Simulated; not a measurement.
**Piezoelectric tensor of AlGa3N4**

All numbers below come from DFT PBE, scalar-relativistic, plane waves, PAW. Settings: 420 eV plane-wave cutoff, Γ-centred 8×8×4 mesh, fixed occupations. No spin polarisation.

Relaxed structure:
```xyz
8
Lattice="3.1928 0.0000 0.0000 0.0000 3.1928 0.0000 0.0000 0.0000 9.0083" Properties=species:S:1:pos:R:3 pbc="T T T"
Al    1.5964    1.5964    4.5041
Ga    0.0000    0.0000    6.7155
Ga    0.0000    0.0000    2.2928
Ga    1.5964    1.5964    0.0000
N     1.5964    0.0000    5.5581
N     0.0000    1.5964    3.4502
N     1.5964    0.0000    1.1451
N     0.0000    1.5964    7.8632
```

The structure comes from a generated guess, relaxed at this level; another structure or a mixture of phases may lie lower.

Question: Give the relaxed-ion proper piezoelectric stress tensor e_iJ (C/m², Voigt columns xx yy zz yz xz xy).

Answer:
```
x    0.000  0.000  0.000  0.000 -0.277  0.000
y    0.000  0.000  0.000  0.277  0.000  0.000
z   -0.311  0.311  0.000  0.000  0.000  0.000
```
Signs follow the orientation of the cell as given.

Question: With the elastic constants (GPa, Voigt order)
C11 = 351.1, C12 = 46.2, C13 = 136.1, C22 = 351.1, C23 = 136.1, C33 = 257.8, C44 = 151.4, C55 = 151.4, C66 = 63.4 GPa; the others vanish.
find the strain coefficients d = e·C⁻¹ (pC/N).

Answer:
```
x    0.00  0.00  0.00  0.00 -1.83  0.00
y    0.00  0.00  0.00  1.83  0.00  0.00
z   -1.02  1.02  0.00  0.00  0.00  0.00
```
